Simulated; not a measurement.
SnClF — field gradients at the nuclei

The cell is a structure deposited in the COD, ions relaxed with PBE at fixed cell.

Space group Pnma (No. 62); a = 6.1260, b = 4.3650, c = 10.1360 Å.

| site | Wyckoff | site symmetry | x | y | z |
| --- | --- | --- | --- | --- | --- |
| Sn | 4c | .m. | 0.2180 | 0.2500 | 0.0867 |
| Cl | 4c | .m. | 0.4044 | 0.2500 | 0.8588 |
| F | 4c | .m. | 0.3923 | 0.2500 | 0.5193 |

One atom of each set is listed.

The numbers come from a DFT calculation (r2SCAN, plane waves and PAW, scalar-relativistic, 500 eV cutoff, Γ-centred 4×5×3 k-points, Fermi–Dirac smearing 0.02 eV).

Conventions: |V_zz| ≥ |V_yy| ≥ |V_xx|, η = (V_xx − V_yy)/V_zz, C_Q = eQV_zz/h.

³⁷Cl: I = 3/2, Q = -63.93 mb. Nuclear quadrupole moments: year-2017 set (Pyykkö).

```json
{"site": "Sn", "atoms": "4", "first shell": "3 F at 2.27–2.38 Å, 3 Cl at 2.58–3.23 Å; also 2 Cl at 3.60 Å", "V_xx, V_yy, V_zz (10²¹ V/m²)": "6.07, 10.43, -16.50", "η": "0.26", "C_Q (MHz)": "–"}
{"site": "Cl", "atoms": "4", "first shell": "1 Sn at 2.58 Å; also 2 Sn at 3.23 Å", "V_xx, V_yy, V_zz (10²¹ V/m²)": "-4.33, -4.90, 9.23", "η": "0.06", "C_Q (MHz)": "-14.3"}
{"site": "F", "atoms": "4", "first shell": "3 Sn at 2.27–2.38 Å", "V_xx, V_yy, V_zz (10²¹ V/m²)": "2.66, 3.82, -6.48", "η": "0.18", "C_Q (MHz)": "–"}
```

At Cl V_zz points along its bond to Sn (within 2°). At F V_zz stands upright on the plane through its three neighbours (within 2°).

Sn, F have no stable isotope with a ground-state quadrupole moment in the table, so no C_Q is given.

The largest force is 0.4 eV/Å, so the atoms aren't at the calculated equilibrium and relaxing them would move these values. Without spin–orbit coupling (the program notes it for Sn) the gradients can shift by some per cent, and by up to a factor of two, as the program warns. With these PAW files V_zz is typically within 2 to 3 % of all-electron values, but misses above 10 % occur on Sn.

The run took 39 s of wall time (39 s of CPU time) and 1.1 GiB at its peak, on 1 thread of Intel Xeon Platinum 8375C CPU @ 2.90GHz (Ice Lake) (x86_64; 48 cores open to the job, memory cap 2.5 GiB, no GPU), a shared host with a load of 0.6 a core.
